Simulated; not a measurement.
All numbers below come from DFT PBE, scalar-relativistic, plane waves, PAW. Settings: cutoff 420 eV, Γ-centred meshes spaced at most about 0.3 Å⁻¹, and about 0.25 Å⁻¹ or finer for metals (2π included), Gaussian smearing. No spin polarisation.

These are static total energies at zero pressure.

Two forms of TeS2F2 were relaxed alike.

1.

```xyz
5
Lattice="5.0076 0.0000 0.0000 -2.5038 4.3367 0.0000 0.0000 0.0000 4.0718" Properties=species:S:1:pos:R:3 pbc="T T T"
Te    0.0000    0.0000    0.0000
S     0.0000    2.8911    0.0000
S     2.5038    1.4456    0.0000
F     0.0000    2.8911    2.0359
F     2.5038    1.4456    2.0359
```

2.

```xyz
5
Lattice="4.1984 0.0000 0.0000 -2.0992 3.6359 0.0000 0.0000 0.0000 8.4138" Properties=species:S:1:pos:R:3 pbc="T T T"
Te    0.0000    0.0000    0.0000
S     0.0000    0.0000    2.1998
S     0.0000    0.0000    6.2140
F     0.0000    2.4239    0.0000
F     2.0992    1.2120    0.0000
```

**Question.** Which form is favoured at zero pressure, and by what margin per atom?

**Answer.** Cell 2 is lower, by 186 meV/atom. Cell 1 has space group P6/mmm (No. 191), 17.7 Å³/atom and no gap on its mesh; cell 2 has space group P6/mmm (No. 191), 25.7 Å³/atom and a gap of 0.35 eV. The shortest distance is 2.04 Å (S–F) in cell 1 and 2.20 Å (Te–S) in cell 2. In cell 1, Te is surrounded by 6 S at 2.89 Å; S is surrounded by 2 F at 2.04 Å, 3 Te at 2.89 Å and 3 S at 2.89 Å; F is surrounded by 2 S at 2.04 Å. In cell 2, Te has 2 S at 2.20 Å and 6 F at 2.42 Å; S has 1 Te at 2.20 Å; around F lie 3 Te at 2.42 Å and 3 F at 2.42 Å. Both come from invented guesses.

Weakly bound directions are ill-defined at this level, which has no dispersion term (P6/mmm at 25.7 Å³/atom), and this can change margins and order among such cells. Spin–orbit coupling, which can matter for Te, is left out. Kohn–Sham gaps at this level usually fall short of measured ones. The missing spin–orbit coupling can work the other way here. Cells relaxed within their symmetry can be saddle points.
